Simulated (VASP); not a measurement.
# Sr: relaxed cell and band gap

Sr, Fm-3m (no. 225), 1 atom in the cell. Tau-HCTH (libxc); PAW potentials Sr_sv (PBE set).

## Input

INCAR.step1:
```
PREC = Accurate ; ENCUT = 600
EDIFF = 1E-5 ; ISMEAR = 1
SIGMA = 0.1 ; LREAL = False
LASPH = True ; GGA_COMPAT = False
ALGO = Normal ; NELM = 150
ISIF = 2 ; LWAVE = True
LCHARG = False ; GGA = PE
KPAR = 2
```

INCAR.step2:
```
PREC = Accurate ; ENCUT = 600
EDIFF = 1E-7 ; ISMEAR = 1
SIGMA = 0.1 ; LREAL = False
LASPH = True ; GGA_COMPAT = False
ALGO = Normal ; NELM = 150
ISIF = 3 ; LWAVE = False
LCHARG = False ; METAGGA = LIBXC
LIBXC1 = MGGA_X_TAU_HCTH ; LIBXC2 = GGA_C_TAU_HCTH
LMIXTAU = True ; IBRION = 2
EDIFFG = -0.005 ; NSW = 60
ISTART = 1 ; KPAR = 2
```

INCAR.step3, as INCAR.step2 but for:
```
- NSW = 60
- ISTART = 1
+ NSW = 40
```

INCAR.step4, as INCAR.step3 but for:
```
- ISIF = 3
- IBRION = 2
- EDIFFG = -0.005
- NSW = 40
+ ISIF = 2
+ NBANDS = 11
```

KPOINTS:
```
k-points
0
Gamma
  8 8 8
```

KPOINTS_OPT:
```
path GXWKGLUWLK,UX
8
line-mode
reciprocal
 0.0000000000  0.0000000000  0.0000000000  G
 0.5000000000  0.0000000000  0.5000000000  X

 0.5000000000  0.0000000000  0.5000000000  X
 0.5000000000  0.2500000000  0.7500000000  W

 0.5000000000  0.2500000000  0.7500000000  W
 0.3750000000  0.3750000000  0.7500000000  K

 0.3750000000  0.3750000000  0.7500000000  K
 0.0000000000  0.0000000000  0.0000000000  G

 0.0000000000  0.0000000000  0.0000000000  G
 0.5000000000  0.5000000000  0.5000000000  L

 0.5000000000  0.5000000000  0.5000000000  L
 0.6250000000  0.2500000000  0.6250000000  U

 0.6250000000  0.2500000000  0.6250000000  U
 0.5000000000  0.2500000000  0.7500000000  W

 0.5000000000  0.2500000000  0.7500000000  W
 0.5000000000  0.5000000000  0.5000000000  L

 0.5000000000  0.5000000000  0.5000000000  L
 0.3750000000  0.3750000000  0.7500000000  K

 0.6250000000  0.2500000000  0.6250000000  U
 0.5000000000  0.0000000000  0.5000000000  X
```

POSCAR.step1:
```
Sr
1.0
    0.0000000000      3.0423500000      3.0423500000
    3.0423500000      0.0000000000      3.0423500000
    3.0423500000      3.0423500000      0.0000000000
Sr
1
Direct
    0.0000000000      0.0000000000      0.0000000000
```

Commands (each step's output is kept before the next begins):
```
cat potpaw_PBE.64/Sr_sv/POTCAR > POTCAR
cp INCAR.step1 INCAR
cp POSCAR.step1 POSCAR
mpirun -np 2 vasp_std > vasp.out
cp INCAR.step2 INCAR
mpirun -np 2 vasp_std > vasp.out
cp CONTCAR POSCAR
rm WAVECAR CHG
cp INCAR.step3 INCAR
mpirun -np 2 vasp_std > vasp.out
cp CONTCAR POSCAR
rm WAVECAR CHG
cp INCAR.step4 INCAR
mpirun -np 2 vasp_std > vasp.out
```

## Result

- Volume (Å³/atom): 55.11
- Change from the starting volume (fraction): -0.021
- Gap, path and mesh (eV): 0.00

Cell before and after relaxation:

|  | a (Å) | b (Å) | c (Å) | α (°) | β (°) | γ (°) |
|---|---|---|---|---|---|---|
| start | 4.303 | 4.303 | 4.303 | 60.00 | 60.00 | 60.00 |
| relaxed | 4.271 | 4.271 | 4.271 | 60.00 | 60.00 | 60.00 |

VASP 6.6.1 took 336 s on 2 cores (Intel Xeon Platinum 8259CL @ 2.50GHz (Skylake/Cascade Lake)), a shared host.
